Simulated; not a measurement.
# A trial form of Ta5Ti3

All numbers below come from DFT PBE, scalar-relativistic, plane waves, PAW. Cutoff 420 eV, Gaussian smearing, Γ-centred meshes. Cell and atoms relax first on a coarse mesh, the cell is then made exact in the group found at 0.06 to 0.08 Å, and last on a converged mesh; the steps can't lower the symmetry of their start. No spin polarisation.

The guess for Ta5Ti3 was made by a generator: species swapped into a database cell of Ti3Pd5 (P4/mmm, No. 123), with Ta on the Pd sites. Lengths were set from tabulated atomic sizes, so they are only a guess.

```cif
data_structure
_symmetry_space_group_name_H-M 'P4/mmm'
_symmetry_Int_Tables_number 123
_cell_length_a 3.3668
_cell_length_b 3.3668
_cell_length_c 11.7590
_cell_angle_alpha 90.000
_cell_angle_beta 90.000
_cell_angle_gamma 90.000
_cell_volume 133.29
loop_
_atom_site_label
_atom_site_type_symbol
_atom_site_symmetry_multiplicity
_atom_site_Wyckoff_symbol
_atom_site_fract_x
_atom_site_fract_y
_atom_site_fract_z
_atom_site_occupancy
Ti1 Ti 2 h 0.50000 0.50000 0.13784 1
Ti2 Ti 1 b 0.00000 0.00000 0.50000 1
Ta1 Ta 2 g 0.00000 0.00000 0.24233 1
Ta2 Ta 2 h 0.50000 0.50000 0.61961 1
Ta3 Ta 1 a 0.00000 0.00000 0.00000 1
```

Energies over the elements count from the elements' standard structures at the same level, with no fitted energy shifts.

Problem. What does it relax into?

Solution. The symmetry stays P4/mmm (No. 123). The volume per atom grows by 7.0 %, from 16.7 to 17.8 Å³. The shortest distance goes from 2.68 Å (Ta–Ti) to 2.83 Å (Ta–Ta). The ratio c/a of the conventional cell changes by a factor of 1.11. Conventional cell: a = 3.326 Å, c = 12.890 Å. Ti on a site of symmetry 4mm has 8 Ta at 2.84–2.87 Å, 5 Ti at 3.18–3.33 Å and 1 Ta at 3.21 Å; Ti on a site of symmetry 4/mmm has 8 Ta at 2.87 Å, 2 Ta at 3.21 Å and 4 Ti at 3.33 Å; Ta on a site of symmetry 4mm is surrounded by 4 Ta at 2.83 Å, 4 Ti at 2.87 Å, 1 Ti at 3.21 Å and 5 Ta at 3.24–3.33 Å; around Ta on a second site of symmetry 4mm lie 4 Ta at 2.83 Å, 4 Ti at 2.87 Å, 1 Ti at 3.21 Å and 5 Ta at 3.29–3.33 Å; Ta on a site of symmetry 4/mmm is surrounded by 8 Ti at 2.84 Å and 6 Ta at 3.24–3.33 Å.

```cif
data_structure
_symmetry_space_group_name_H-M 'P4/mmm'
_symmetry_Int_Tables_number 123
_cell_length_a 3.3258
_cell_length_b 3.3258
_cell_length_c 12.8895
_cell_angle_alpha 90.000
_cell_angle_beta 90.000
_cell_angle_gamma 90.000
_cell_volume 142.57
loop_
_atom_site_label
_atom_site_type_symbol
_atom_site_symmetry_multiplicity
_atom_site_Wyckoff_symbol
_atom_site_fract_x
_atom_site_fract_y
_atom_site_fract_z
_atom_site_occupancy
Ti1 Ti 2 h 0.50000 0.50000 0.12329 1
Ti2 Ti 1 b 0.00000 0.00000 0.50000 1
Ta1 Ta 2 g 0.00000 0.00000 0.25101 1
Ta2 Ta 2 h 0.50000 0.50000 0.62755 1
Ta3 Ta 1 a 0.00000 0.00000 0.00000 1
```

Problem. How does it come out in energy, and is it a metal?

Solution. The formation energy is +0.08 eV/atom and the gap on the 10×10×4 mesh of the 8-atom cell is 0 eV (a metal).

A positive value: parting into the elements would lower its energy.

The last run used Gaussian smearing of 0.10 eV. Spin–orbit coupling, which can matter for Ta, is left out. A structure relaxed within its symmetry needn't be a true minimum. Another cell of the same search, in Amm2, lies 56 meV/atom lower, so this cell isn't the stable form at this level.

Wall time of the runs with 8 atoms in the input, where recorded: PBE single point, 51 s; PBE cell relaxation (2 runs), 51 s to 3 min each. They ran on one thread of Intel Xeon Platinum 8259CL (Skylake/Cascade Lake). Launch command: `dft run input.yaml --threads 1 --pin off --max-ram 2560MiB --backend cpu --events-out ev --progress --plain --runs-dir out`. Each time covers all that its run computed. The hosts were shared with other jobs. The program was a development build.
